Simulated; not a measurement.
# CdGeAs2: short molecular dynamics of a 4-atom cell

Aim: follow the atoms of CdGeAs2 (ordering on zincblende) in time, from their lattice sites. Runs: PBEsol, 30 steps of 1 fs at constant energy, with velocities drawn for 1700 K; PBE, 40 steps of 1 fs under a Langevin thermostat at 800 K. The cell is a 1×1×1 supercell of the structure relaxed with r2SCAN.

Method: DFT, plane waves, PAW, no spin polarisation.

### Step 1. The starting structure

The cell holds 4 atoms (As2CdGe): a = 7.265 Å, b = 7.265 Å, c = 7.265 Å, α = 33.49°, β = 33.49°, γ = 33.49°.

Structure file:

```cif
data_structure
_symmetry_space_group_name_H-M 'P 1'
_symmetry_Int_Tables_number 1
_cell_length_a 7.2645
_cell_length_b 7.2645
_cell_length_c 7.2645
_cell_angle_alpha 33.492
_cell_angle_beta 33.492
_cell_angle_gamma 33.492
_cell_volume 103.97
loop_
_atom_site_label
_atom_site_type_symbol
_atom_site_fract_x
_atom_site_fract_y
_atom_site_fract_z
_atom_site_occupancy
Cd1 Cd 0.00444 0.00444 0.00444 1
Ge1 Ge 0.49380 0.49380 0.49380 1
As1 As 0.37841 0.37841 0.37841 1
As2 As 0.87335 0.87335 0.87335 1
```

### Step 2. Run 1: PBEsol

input.yaml reads:

```yaml
crystal:
  lattice:
    - [2.0931546039, 1.208483374, 6.8506798511]
    - [-2.0931546039, 1.208483374, 6.8506798511]
    - [0.0, -2.416966748, 6.8506798511]
  atoms:
    - { symbol: Cd, position: [1.0044413999, 0.0044413999, 0.0044413999] }
    - { symbol: Ge, position: [0.4938003046, 0.4938003046, 0.4938003046] }
    - { symbol: As, position: [0.3784075677, 0.3784075677, 0.3784075677] }
    - { symbol: As, position: [0.8733507278, 0.8733507278, 0.8733507278] }
kpoints:
  mp_grid: { grid: [4, 4, 4] }
hamiltonian:
  xc: pbesol
scf:
  occupations: { method: fermi_dirac, width: 0.146 }
md:
  ensemble: nve
  temperature: 1700
  timestep: 1.0
  n_steps: 30
  initial_velocities: maxwell_boltzmann
  seed: 1360
```

The run is started by

```bash
$ dft run input.yaml --threads 4 --pin off --max-ram 3686MiB --backend cpu --events-out ev --progress --plain --runs-dir out
```

Log, cut to the lines that bear on the results:

```text
Warning: md: disabling space-group detection — thermal motion breaks the input geometry's symmetry, so no spatial operation reduces the k-mesh or symmetrises the density; time reversal is kept, so that k and −k are solved as one point where they differ and the mesh holds both, and exact [...]
Warning: RAYON_NUM_THREADS=4 ignored (pool sized by the plan → 4); use --threads N
[...]
band count auto-derived: 40 (N_el = 64.0; filled up to band 32; 39 by the electrons, moments and atoms)
[...]
Pseudopotentials: kind: paw
Pseudopotential: Cd, paw, valence charge 20, recommended cutoff 420 eV (normal), Cd.paw
Pseudopotential: Ge, paw, valence charge 14, recommended cutoff 420 eV (normal), Ge.paw
Pseudopotential: As, paw, valence charge 15, recommended cutoff 420 eV (normal), As.paw
Functional definition: PBEsol
[...]
Crystal: 4 atoms, lattice volume = 103.975 Å³
Basis set: ecut = 420 eV, 1973 PW (Γ), FFT grids on a1−a3, a2−a3, a3, exchange–correlation on 60×60×100 points (8 copies of the dense FFT grid, shifted against one another)
Bands: 40, of which v1, the nominal top of the filled ones, is band 32 counted from 1 (31 counted from 0)
Symmetry: 1 space group operations
k-points: 36 of 64 (time reversal used)
[...]
SCF iter   1: F=—  HF=-22063.410988 eV  |F-HF|=—  |Δ(HF+E_count)|=         —  Δρ=4.32e-3  dr2=4.66e-2  ethr=1.77e-3  ⟨swp⟩=6.1  Hψ=5256  notcnv=0
[...]
md step     0: t =     0.00 fs  T =  1700.0 K  F+E_penalty+E_count = -22063.40171638 eV  E_kin = 0.659226 eV  conserved = -22062.74249039 eV  (8 SCF iters)
[...]
md step     2: t =     2.00 fs  T =  1680.2 K  F+E_penalty+E_count = -22063.39401737 eV  E_kin = 0.651533 eV  conserved = -22062.74248479 eV  (6 SCF iters)
[...]
md step     4: t =     4.00 fs  T =  1647.2 K  F+E_penalty+E_count = -22063.38124637 eV  E_kin = 0.638770 eV  conserved = -22062.74247646 eV  (6 SCF iters)
[...]
md step     6: t =     6.00 fs  T =  1602.6 K  F+E_penalty+E_count = -22063.36392391 eV  E_kin = 0.621458 eV  conserved = -22062.74246562 eV  (3 SCF iters)
[...]
md step     8: t =     8.00 fs  T =  1548.0 K  F+E_penalty+E_count = -22063.34272290 eV  E_kin = 0.600270 eV  conserved = -22062.74245273 eV  (3 SCF iters)
[...]
md step     9: t =     9.00 fs  T =  1517.5 K  F+E_penalty+E_count = -22063.33091339 eV  E_kin = 0.588468 eV  conserved = -22062.74244569 eV  (2 SCF iters)
[...]
SCF iter   5: F=—  HF=-22063.318441 eV  |F-HF|=—  |Δ(HF+E_count)|=   5.17e-9  Δρ=2.50e-6  dr2=8.43e-9  ethr=8.76e-11  ⟨swp⟩=2.0  Hψ=2557  notcnv=0
```

### Step 3. More of the same log: nve at 1700 K

The log, continued, cut to the lines that bear on the results:

```text
SCF iter   6: F=-22063.318441 eV  HF=-22063.318441 eV  |F-HF|=7.28e-11  |Δ(HF+E_count)|=   1.24e-9  Δρ=4.75e-7  dr2=2.50e-10  ethr=6.25e-12  ⟨swp⟩=4.0  Hψ=4513  notcnv=0
[...]
md step    10: t =    10.00 fs  T =  1485.4 K  F+E_penalty+E_count = -22063.31844144 eV  E_kin = 0.576003 eV  conserved = -22062.74243839 eV  (6 SCF iters)
[...]
md step    15: t =    15.00 fs  T =  1309.5 K  F+E_penalty+E_count = -22063.25018571 eV  E_kin = 0.507785 eV  conserved = -22062.74240108 eV  (2 SCF iters)
[...]
md step    20: t =    20.00 fs  T =  1135.0 K  F+E_penalty+E_count = -22063.18249329 eV  E_kin = 0.440122 eV  conserved = -22062.74237112 eV  (6 SCF iters)
[...]
md step    25: t =    25.00 fs  T =   991.5 K  F+E_penalty+E_count = -22063.12683092 eV  E_kin = 0.384474 eV  conserved = -22062.74235651 eV  (2 SCF iters)
[...]
md step    29: t =    29.00 fs  T =   909.6 K  F+E_penalty+E_count = -22063.09507679 eV  E_kin = 0.352721 eV  conserved = -22062.74235584 eV  (2 SCF iters)
[...]
md step    30: t =    30.00 fs  T =   894.0 K  F+E_penalty+E_count = -22063.08901772 eV  E_kin = 0.346661 eV  conserved = -22062.74235675 eV  (6 SCF iters)
SCF converged after 6 iterations
Free energy (F): -22063.089018 eV
[...]
E sigma→0 (E₀):  -22063.038471 eV
Entropy (-TS):   -0.101093 eV (-25.273 meV/atom)
Fermi energy:    8.126950 eV
[...]
```

### Step 4. More of the same log: nve at 1700 K

Output, continued:

```text
  E_aug_tail   = 0.000350  (compensation charges beyond the density's cutoff)
  E_ewald      = -6746.273715
  E_core_change = 3.192753  (= ΣΔE_core)
  E_smearing   = -0.101093  (= −TS)
  E_closure    = -0.000000  (closes the sum)
  Σ components = -22063.089018   (vs F -22063.089018, Δ=0.00e0)
--- Forces (eV/Å), atoms counted from 1 ---
  atom   1  Cd     0.62656538     0.64155135     0.05075497
  atom   2  Ge     0.09494461    -1.09708598     1.38584554
  atom   3  As    -0.63724344    -0.66826663    -1.41005397
  atom   4  As    -0.08426348     1.12379756    -0.02655122
  max |Σ_I F_I| component: 4.67e-6 eV/Å
--- MD trajectory: 30 steps, t = 0.0 → 30.0 fs ---
  final state: T = 894.0 K   F+E_penalty+E_count = -22063.08901772 eV   E_kin = 0.346661 eV
  conserved energy: peak-to-peak 1.352e-4 eV (3.381e-5 eV/atom) over 30.0 fs
```

Wall time 91 s (4 threads of Arm Neoverse N1, shared host); peak memory 0.54 GiB.

### Step 5. Frames and traces

One step in 2; energies are changes from step 0; msd is the mean square displacement from the start, the centre of mass held:

```csv
time (fs),T (K),potential energy change (meV/atom),total energy change (meV/atom),msd Ge (Å²),msd Cd (Å²),msd As (Å²)
0.0,1700,0.0,0.00,0.000,0.000,0.000
2.0,1680,1.9,0.00,0.000,0.000,0.000
4.0,1647,5.1,0.00,0.001,0.000,0.000
6.0,1603,9.4,0.01,0.003,0.001,0.001
8.0,1548,14.7,0.01,0.005,0.002,0.002
10.0,1485,20.8,0.01,0.008,0.002,0.003
12.0,1417,27.4,0.02,0.011,0.003,0.004
14.0,1346,34.4,0.02,0.015,0.005,0.005
16.0,1273,41.4,0.02,0.019,0.006,0.006
18.0,1202,48.3,0.03,0.023,0.007,0.007
20.0,1135,54.8,0.03,0.028,0.009,0.008
22.0,1073,60.8,0.03,0.033,0.011,0.010
24.0,1017,66.3,0.03,0.039,0.013,0.011
26.0,968,71.0,0.03,0.044,0.015,0.012
28.0,927,75.0,0.03,0.050,0.017,0.014
30.0,894,78.2,0.03,0.055,0.019,0.015
```

time (fs), T (K) and a bar:
```
      0.0       1700 ##############################
      1.0       1692 ##############################
      3.0       1665 #############################
      4.0       1647 ############################
      5.0       1626 ###########################
      7.0       1576 #########################
      8.0       1548 ########################
      9.0       1518 #######################
     10.0       1485 ######################
     12.0       1417 ###################
     13.0       1382 ##################
     14.0       1346 #################
     16.0       1273 ##############
     17.0       1238 #############
     18.0       1202 ###########
     20.0       1135 #########
     21.0       1103 ########
     22.0       1073 #######
     23.0       1044 ######
     25.0        991 ####
     26.0        968 ###
     27.0        947 ##
     29.0        910 #
     30.0        894
```

### Step 6. Snapshots as a file

Positions (Å) and forces (eV/Å):

```xyz
4
Lattice="2.093 1.208 6.851 -2.093 1.208 6.851 0.000 -2.417 6.851" Properties=species:S:1:pos:R:3:forces:R:3 pbc="T T T" time_fs=4.0 T=1647 dE=0.0205
Cd    2.097    1.191    6.936    0.101    0.140   -0.041
Ge   -0.017    0.030   10.137    0.046   -0.172    0.777
As    0.018    0.004    7.797   -0.115   -0.136   -0.550
As   -0.008   -0.005   17.950   -0.032    0.168   -0.185
4
Lattice="2.093 1.208 6.851 -2.093 1.208 6.851 0.000 -2.417 6.851" Properties=species:S:1:pos:R:3:forces:R:3 pbc="T T T" time_fs=8.0 T=1548 dE=0.0590
Cd    2.102    1.173    6.929    0.202    0.261   -0.007
Ge   -0.034    0.059   10.127    0.076   -0.334    1.073
As    0.036    0.007    7.816   -0.222   -0.258   -0.857
As   -0.016   -0.010   17.950   -0.055    0.332   -0.210
4
Lattice="2.093 1.208 6.851 -2.093 1.208 6.851 0.000 -2.417 6.851" Properties=species:S:1:pos:R:3:forces:R:3 pbc="T T T" time_fs=11.0 T=1452 dE=0.0963
Cd    2.105    1.160    6.925    0.275    0.339    0.013
Ge   -0.046    0.081   10.121    0.088   -0.449    1.268
As    0.049    0.009    7.830   -0.295   -0.341   -1.066
As   -0.023   -0.014   17.950   -0.067    0.451   -0.215
4
Lattice="2.093 1.208 6.851 -2.093 1.208 6.851 0.000 -2.417 6.851" Properties=species:S:1:pos:R:3:forces:R:3 pbc="T T T" time_fs=15.0 T=1309 dE=0.1515
Cd    2.110    1.143    6.918    0.368    0.429    0.031
Ge   -0.063    0.108   10.115    0.093   -0.594    1.471
As    0.066    0.011    7.845   -0.383   -0.440   -1.297
As   -0.031   -0.017   17.949   -0.078    0.604   -0.205
4
Lattice="2.093 1.208 6.851 -2.093 1.208 6.851 0.000 -2.417 6.851" Properties=species:S:1:pos:R:3:forces:R:3 pbc="T T T" time_fs=19.0 T=1168 dE=0.2064
Cd    2.116    1.126    6.912    0.453    0.504    0.042
Ge   -0.079    0.135   10.113    0.090   -0.732    1.587
As    0.083    0.012    7.858   -0.461   -0.524   -1.452
As   -0.040   -0.020   17.948   -0.082    0.752   -0.177
4
Lattice="2.093 1.208 6.851 -2.093 1.208 6.851 0.000 -2.417 6.851" Properties=species:S:1:pos:R:3:forces:R:3 pbc="T T T" time_fs=22.0 T=1073 dE=0.2434
Cd    2.120    1.114    6.907    0.510    0.551    0.047
Ge   -0.091    0.154   10.113    0.087   -0.833    1.607
As    0.094    0.013    7.866   -0.513   -0.577   -1.510
As   -0.047   -0.020   17.947   -0.084    0.859   -0.144
4
Lattice="2.093 1.208 6.851 -2.093 1.208 6.851 0.000 -2.417 6.851" Properties=species:S:1:pos:R:3:forces:R:3 pbc="T T T" time_fs=26.0 T=968 dE=0.2840
Cd    2.127    1.099    6.901    0.575    0.602    0.050
Ge   -0.107    0.178   10.116    0.087   -0.966    1.544
As    0.109    0.012    7.874   -0.578   -0.632   -1.504
As   -0.055   -0.020   17.945   -0.084    0.996   -0.089
4
Lattice="2.093 1.208 6.851 -2.093 1.208 6.851 0.000 -2.417 6.851" Properties=species:S:1:pos:R:3:forces:R:3 pbc="T T T" time_fs=30.0 T=894 dE=0.3127
Cd    2.134    1.085    6.895    0.627    0.642    0.051
Ge   -0.123    0.199   10.123    0.095   -1.097    1.386
As    0.122    0.010    7.879   -0.637   -0.668   -1.410
As   -0.065   -0.017   17.943   -0.084    1.124   -0.027
```

### Step 7. Run 2: PBE

input.yaml: that of step 2 with these lines changed.

```diff
@@ -13,11 +13,11 @@
 hamiltonian:
-  xc: pbesol
+  xc: pbe
 scf:
-  occupations: { method: fermi_dirac, width: 0.146 }
+  occupations: { method: fermi_dirac, width: 0.069 }
 md:
-  ensemble: nve
-  temperature: 1700
+  ensemble: nvt_langevin
+  temperature: 800
   timestep: 1.0
-  n_steps: 30
+  n_steps: 40
   initial_velocities: maxwell_boltzmann
-  seed: 1360
+  seed: 195
```

The run is started by

```bash
$ dft run input.yaml --threads 4 --pin off --max-ram 3686MiB --backend cpu --events-out ev --progress --plain --runs-dir out
```

Log, cut to the lines that bear on the results:

```text
Warning: md: disabling space-group detection — thermal motion breaks the input geometry's symmetry, so no spatial operation reduces the k-mesh or symmetrises the density; time reversal is kept, so that k and −k are solved as one point where they differ and the mesh holds both, and exact [...]
Warning: RAYON_NUM_THREADS=4 ignored (pool sized by the plan → 4); use --threads N
[...]
[... 4 set-up lines as earlier in the session ...]
Functional definition: PBE
[...]
Crystal: 4 atoms, lattice volume = 103.975 Å³
Basis set: ecut = 420 eV, 1973 PW (Γ), FFT grids on a1−a3, a2−a3, a3, exchange–correlation on 60×60×100 points (8 copies of the dense FFT grid, shifted against one another)
Bands: 39, of which v1, the nominal top of the filled ones, is band 32 counted from 1 (31 counted from 0)
[...]
md step    10: t =    10.00 fs  T =   355.1 K  F+E_penalty+E_count = -22261.59513306 eV  E_kin = 0.183582 eV  (5 SCF iters)
[...]
md step    20: t =    20.00 fs  T =   313.3 K  F+E_penalty+E_count = -22261.54066813 eV  E_kin = 0.161987 eV  (5 SCF iters)
[...]
md step    30: t =    30.00 fs  T =   394.6 K  F+E_penalty+E_count = -22261.52431965 eV  E_kin = 0.204020 eV  (5 SCF iters)
[...]
md step    39: t =    39.00 fs  T =   441.1 K  F+E_penalty+E_count = -22261.55970107 eV  E_kin = 0.228050 eV  (4 SCF iters)
[...]
md step    40: t =    40.00 fs  T =   402.5 K  F+E_penalty+E_count = -22261.56457424 eV  E_kin = 0.208091 eV  (6 SCF iters)
SCF converged after 6 iterations
Free energy (F): -22261.564574 eV
[...]
E sigma→0 (E₀):  -22261.556599 eV
Entropy (-TS):   -0.015951 eV (-3.988 meV/atom)
Fermi energy:    8.293308 eV
[...]
--- Forces (eV/Å), atoms counted from 1 ---
  atom   1  Cd     0.07531687    -0.72743561    -0.41601113
  atom   2  Ge    -0.18337077    -0.44638218     0.44679983
  atom   3  As    -0.10224823     0.74615020    -0.27033520
  atom   4  As     0.21030030     0.42766415     0.23954464
[...]
--- MD trajectory: 40 steps, t = 0.0 → 40.0 fs ---
  final state: T = 402.5 K   F+E_penalty+E_count = -22261.56457424 eV   E_kin = 0.208091 eV
```

Wall time 2.3 min (4 threads of Arm Neoverse N1, shared host); peak memory 0.54 GiB.

### Step 8. Frames and traces

One step in 3; energies are changes from step 0; msd is the mean square displacement from the start, the centre of mass held:

```csv
time (fs),T (K),potential energy change (meV/atom),msd Cd (Å²),msd As (Å²),msd Ge (Å²)
0.0,600,0.0,0.000,0.000,0.000
3.0,485,1.3,0.000,0.000,0.000
6.0,408,4.1,0.001,0.001,0.000
9.0,461,8.5,0.001,0.001,0.000
12.0,294,13.5,0.002,0.002,0.000
15.0,270,18.1,0.003,0.003,0.001
18.0,303,21.7,0.004,0.004,0.001
21.0,328,24.7,0.004,0.004,0.001
24.0,372,27.0,0.005,0.004,0.001
27.0,340,29.1,0.006,0.005,0.001
30.0,395,27.9,0.006,0.005,0.001
33.0,378,25.6,0.007,0.006,0.001
36.0,403,22.7,0.007,0.006,0.001
39.0,441,19.0,0.007,0.007,0.001
40.0,402,17.8,0.007,0.007,0.001
```

time (fs), T (K) and a bar:
```
      0.0        600 ##############################
      2.0        553 ##########################
      3.0        485 ####################
      5.0        470 ##################
      7.0        445 ################
      9.0        461 ##################
     10.0        355 ########
     12.0        294 ###
     14.0        298 ###
     16.0        262 
     17.0        276 #
     19.0        319 #####
     21.0        328 ######
     23.0        359 #########
     24.0        372 ##########
     26.0        419 ##############
     28.0        350 ########
     30.0        395 ############
     31.0        359 #########
     33.0        378 ##########
     35.0        390 ###########
     37.0        380 ##########
     38.0        351 ########
     40.0        402 ############
```

### Step 9. Snapshots as a file

Extended XYZ, with forces in eV/Å:

```xyz
4
Lattice="2.093 1.208 6.851 -2.093 1.208 6.851 0.000 -2.417 6.851" Properties=species:S:1:pos:R:3:forces:R:3 pbc="T T T" time_fs=5.0 T=470 dE=0.0121
Cd    2.093    1.231    6.943    0.057   -0.389   -0.108
Ge    0.000    0.005   10.142   -0.009   -0.058    0.475
As    0.008   -0.027    7.775   -0.061    0.413   -0.257
As   -0.003   -0.004   17.944    0.014    0.034   -0.111
4
Lattice="2.093 1.208 6.851 -2.093 1.208 6.851 0.000 -2.417 6.851" Properties=species:S:1:pos:R:3:forces:R:3 pbc="T T T" time_fs=10.0 T=355 dE=0.0407
Cd    2.094    1.249    6.942    0.119   -0.744   -0.168
Ge   -0.007    0.011   10.135    0.029   -0.133    0.522
As    0.021   -0.049    7.775   -0.132    0.787   -0.284
As   -0.002   -0.012   17.936   -0.016    0.090   -0.071
4
Lattice="2.093 1.208 6.851 -2.093 1.208 6.851 0.000 -2.417 6.851" Properties=species:S:1:pos:R:3:forces:R:3 pbc="T T T" time_fs=15.0 T=270 dE=0.0726
Cd    2.103    1.261    6.947    0.130   -1.009   -0.248
Ge   -0.008    0.013   10.130    0.047   -0.197    0.584
As    0.034   -0.065    7.779   -0.147    1.063   -0.327
As    0.000   -0.021   17.929   -0.030    0.144   -0.010
4
Lattice="2.093 1.208 6.851 -2.093 1.208 6.851 0.000 -2.417 6.851" Properties=species:S:1:pos:R:3:forces:R:3 pbc="T T T" time_fs=20.0 T=313 dE=0.0951
Cd    2.118    1.270    6.952    0.128   -1.186   -0.320
Ge   -0.004    0.011   10.124    0.032   -0.224    0.604
As    0.049   -0.072    7.776   -0.149    1.242   -0.317
As    0.000   -0.029   17.923   -0.011    0.168    0.033
4
Lattice="2.093 1.208 6.851 -2.093 1.208 6.851 0.000 -2.417 6.851" Properties=species:S:1:pos:R:3:forces:R:3 pbc="T T T" time_fs=25.0 T=352 dE=0.1112
Cd    2.133    1.278    6.959    0.122   -1.293   -0.392
Ge    0.010    0.010   10.117   -0.036   -0.244    0.627
As    0.063   -0.071    7.771   -0.142    1.347   -0.313
As   -0.002   -0.034   17.916    0.056    0.189    0.077
4
Lattice="2.093 1.208 6.851 -2.093 1.208 6.851 0.000 -2.417 6.851" Properties=species:S:1:pos:R:3:forces:R:3 pbc="T T T" time_fs=30.0 T=395 dE=0.1115
Cd    2.149    1.283    6.965    0.104   -1.233   -0.428
Ge    0.023    0.011   10.111   -0.105   -0.312    0.640
As    0.074   -0.060    7.767   -0.125    1.281   -0.338
As   -0.005   -0.047   17.909    0.125    0.265    0.126
4
Lattice="2.093 1.208 6.851 -2.093 1.208 6.851 0.000 -2.417 6.851" Properties=species:S:1:pos:R:3:forces:R:3 pbc="T T T" time_fs=35.0 T=390 dE=0.0951
Cd    2.162    1.284    6.969    0.092   -1.045   -0.437
Ge    0.030    0.013   10.114   -0.156   -0.396    0.515
As    0.084   -0.039    7.761   -0.116    1.081   -0.285
As   -0.010   -0.060   17.901    0.180    0.360    0.207
4
Lattice="2.093 1.208 6.851 -2.093 1.208 6.851 0.000 -2.417 6.851" Properties=species:S:1:pos:R:3:forces:R:3 pbc="T T T" time_fs=40.0 T=402 dE=0.0712
Cd    2.175    1.280    6.969    0.075   -0.727   -0.416
Ge    0.036    0.014   10.113   -0.183   -0.446    0.447
As    0.091   -0.012    7.754   -0.102    0.746   -0.270
As   -0.012   -0.069   17.896    0.210    0.428    0.240
```

### Step 10. Outcome

```
                                    quantity                                    value
                               run 1: length                         30 steps of 1 fs
     run 1: temperature, first and last step                           1700 and 894 K
             run 1: temperature, second half          mean 1075 K, from 894 to 1309 K
        run 1: potential energy, second half  +61 meV/atom from this run's first step
   run 1: largest change of the total energy                            0.03 meV/atom
run 1: mean square displacement, second half          Ge 0.035, Cd 0.012, As 0.010 Å²
                               run 2: length                         40 steps of 1 fs
     run 2: temperature, first and last step                            600 and 402 K
             run 2: temperature, second half            mean 365 K, from 284 to 441 K
        run 2: potential energy, second half  +25 meV/atom from this run's first step
run 2: mean square displacement, second half          Cd 0.006, As 0.005, Ge 0.001 Å²
```

Run 1: The temperature starts at 1700 K and averages 1075 K in the second half, where it still falls, from 1309 to 894 K. The total energy strays from its start by at most 0.03 meV/atom, under 0.1 % of the mean kinetic energy, so a step of 1 fs is short enough over this time. The farthest move is 0.24 Å, against a mean nearest distance of 2.5 Å at the start: no atom has changed site so far. Run 2: Against a set 800 K the second half averages 365 K with a spread of 36 K (in equilibrium 4 atoms would scatter by about 327 K, over a far longer run); 25 meV/atom has gone into potential energy, and a thermostat that acts over some 100 fs has not made it up in 40 fs. The farthest move is 0.11 Å, against a mean nearest distance of 2.5 Å at the start: no atom has changed site so far. 40 fs on 4 atoms is far too short and small for converged averages.
